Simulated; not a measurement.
Level of theory: DFT PBE, scalar-relativistic, plane waves, PAW. Cutoff 420 eV, Γ-centred meshes of about 0.25 Å⁻¹ or finer for metals and 0.3 Å⁻¹ for insulators (2π included), Gaussian smearing. No spin polarisation.

Structures of Ir4Pt, relaxed with PBE:

A.

```cif
data_structure
_symmetry_space_group_name_H-M 'I4/mmm'
_symmetry_Int_Tables_number 139
_cell_length_a 6.3920
_cell_length_b 6.3920
_cell_length_c 3.8373
_cell_angle_alpha 90.000
_cell_angle_beta 90.000
_cell_angle_gamma 90.000
_cell_volume 156.79
loop_
_atom_site_label
_atom_site_type_symbol
_atom_site_symmetry_multiplicity
_atom_site_Wyckoff_symbol
_atom_site_fract_x
_atom_site_fract_y
_atom_site_fract_z
_atom_site_occupancy
Ir1 Ir 8 i 0.79617 0.50000 0.50000 1
Pt1 Pt 2 b 0.00000 0.00000 0.50000 1
```

B.

```cif
data_structure
_symmetry_space_group_name_H-M 'P6/mmm'
_symmetry_Int_Tables_number 191
_cell_length_a 4.3165
_cell_length_b 4.3165
_cell_length_c 5.3201
_cell_angle_alpha 90.000
_cell_angle_beta 90.000
_cell_angle_gamma 120.000
_cell_volume 85.84
loop_
_atom_site_label
_atom_site_type_symbol
_atom_site_symmetry_multiplicity
_atom_site_Wyckoff_symbol
_atom_site_fract_x
_atom_site_fract_y
_atom_site_fract_z
_atom_site_occupancy
Ir1 Ir 4 h 0.33333 0.66667 0.76604 1
Pt1 Pt 1 b 0.00000 0.00000 0.50000 1
```

C.

```cif
data_structure
_symmetry_space_group_name_H-M 'P-3m1'
_symmetry_Int_Tables_number 164
_cell_length_a 2.7565
_cell_length_b 2.7565
_cell_length_c 11.2040
_cell_angle_alpha 90.000
_cell_angle_beta 90.000
_cell_angle_gamma 120.000
_cell_volume 73.73
loop_
_atom_site_label
_atom_site_type_symbol
_atom_site_symmetry_multiplicity
_atom_site_Wyckoff_symbol
_atom_site_fract_x
_atom_site_fract_y
_atom_site_fract_z
_atom_site_occupancy
Ir1 Ir 2 d 0.33333 0.66667 0.79576 1
Ir2 Ir 2 d 0.33333 0.66667 0.39980 1
Pt1 Pt 1 a 0.00000 0.00000 0.00000 1
```

With PBE the energies per atom relative to A are: B +269 meV, C −196 meV.

Question: Does r2SCAN, as single points on these cells at 500 eV, keep the order?

Answer: The order stays C < A < B.

```json
{"cell": "A", "group": "I4/mmm", "coarse PBE screen (meV/atom, to 10)": "0", "PBE, fine mesh (meV/atom)": "0", "r2SCAN at the PBE cell (meV/atom)": "0", "r2SCAN pressure (GPa)": "-6.1", "gap PBE (eV)": "0.00", "gap r2SCAN (eV)": "0.00"}
{"cell": "B", "group": "P6/mmm", "coarse PBE screen (meV/atom, to 10)": "290", "PBE, fine mesh (meV/atom)": "269", "r2SCAN at the PBE cell (meV/atom)": "284", "r2SCAN pressure (GPa)": "-5.6", "gap PBE (eV)": "0.00", "gap r2SCAN (eV)": "0.00"}
{"cell": "C", "group": "P-3m1", "coarse PBE screen (meV/atom, to 10)": "-190", "PBE, fine mesh (meV/atom)": "-196", "r2SCAN at the PBE cell (meV/atom)": "-185", "r2SCAN pressure (GPa)": "-7.1", "gap PBE (eV)": "0.00", "gap r2SCAN (eV)": "0.00"}
```

Energies count from A, gaps are read on the mesh, and pressure is positive in compression.

Even the lowest cell shown lies +0.06 eV/atom against the elements' standard structures at this level. Spin–orbit coupling, which can matter for Ir and Pt, is left out. Trial moments fell under 0.15 μB along the way in I4/mmm, P6/mmm and P-3m1; another start might hold them. With atoms moved at random, C came back. A and B had no clear such test and can be saddle points.

Wall times, where recorded: PBE single point (3 runs, 5 atoms), 7.7 to 14 s each on one thread; r2SCAN single point (3 runs, 5 atoms), 21 to 30 s each on one thread; PBE cell relaxation (3 runs, 5 atoms), 52 to 65 s each on one thread; PBE phonon run, 8.5 min on 3 threads. They ran on Intel Xeon Platinum 8488C (Sapphire Rapids). Launch command of the longest: `dft run input.yaml --threads 3 --pin off --max-ram 7680MiB --backend cpu --events-out ev --progress --plain --runs-dir out`. Each time covers all that its run computed. The hosts were shared, and the program was a development build.
